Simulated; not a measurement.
Relaxed sheet of EuGe$_{2}$:

```xyz
3
Lattice="4.0539 0.0000 0.0000 -2.0270 3.5108 0.0000 0.0000 0.0000 30.0000" Properties=species:S:1:pos:R:3 pbc="T T F"
Eu    0.0000    0.0000   17.3375
Ge    0.0000    2.3405   15.3349
Ge    2.0270    1.1703   14.3276
```

Theory: DFT PBE+U+D3(BJ), scalar-relativistic, plane waves, PAW. Settings: cutoff 420 eV, Γ-centred mesh 12×12×1 on the computed 3-atom cell, Gaussian smearing of 0.02 eV; U_eff Eu 6.00 eV on the f shells (Löwdin-orthogonalised atomic orbitals); collinear spin with starting moments 7.6 0.0 0.0 μB. The sheet is isolated along c (Coulomb cut-off).

Atoms relax at each strain; gaps are the least on the k mesh and, where one was run, the band path; stress is positive in compression. Unstrained, the thickness is 3.010 Å; its gap was read on the k mesh alone and doesn't compare with the rows, so it is left out.

Q: How does it respond to biaxial strain?

A: 
| strain (%) | ΔE (meV/cell) | σxx (N/m) | σyy (N/m) | gap | thickness (Å) |
| --- | --- | --- | --- | --- | --- |
| -4 | 90.6 | 2.83 | 2.83 | none (metal or semimetal) | 3.094 |
| -2 | 21.1 | 1.26 | 1.26 | 0.18 eV | 3.056 |
| +2 | 19.1 | -1.01 | -1.01 | 0.31 eV | 2.954 |
| +4 | 70.9 | -1.80 | -1.80 | 0.32 eV | 2.892 |
| +7 | 195.0 | -2.56 | -2.56 | 0.26 eV | 2.783 |

The state reached may not be the lowest one. Spin-orbit coupling is left out, which matters for the bands of heavy elements. The smearing is narrow for a metal on this mesh. The sheet is a generated trial structure of the MX2ene type, which may not exist. Gaps are read on the k points sampled, so a band crossing between them can be missed.

The stresses at ±2 % give slopes of 57 (xx) and 57 N/m (yy), which are C11 + C12 and C22 + C12 of the sheet. The energy agrees: (ΔE₊ + ΔE₋)/(ε²·A) with A = 14.23 Å² is 113 N/m, against their sum of 114 N/m. Compression by 2 % costs more than stretching (21 against 19 meV), the usual anharmonicity of bonds.

Wall times with 3 atoms in the input, where recorded: PBE+U+D3(BJ) cell relaxation, 38 s; PBE+U+D3(BJ) relaxation (5 runs), 40 to 65 s each. They ran on 4 threads of Intel Xeon 6975P-C (Granite Rapids). Launch command: `dft run input.yaml --threads 4 --pin off --max-ram 10240MiB --backend cpu --events-out ev --progress --plain --runs-dir out`. The times give a sense of scale, and aren't a controlled comparison. The hosts were shared with other jobs. The program was a development build.
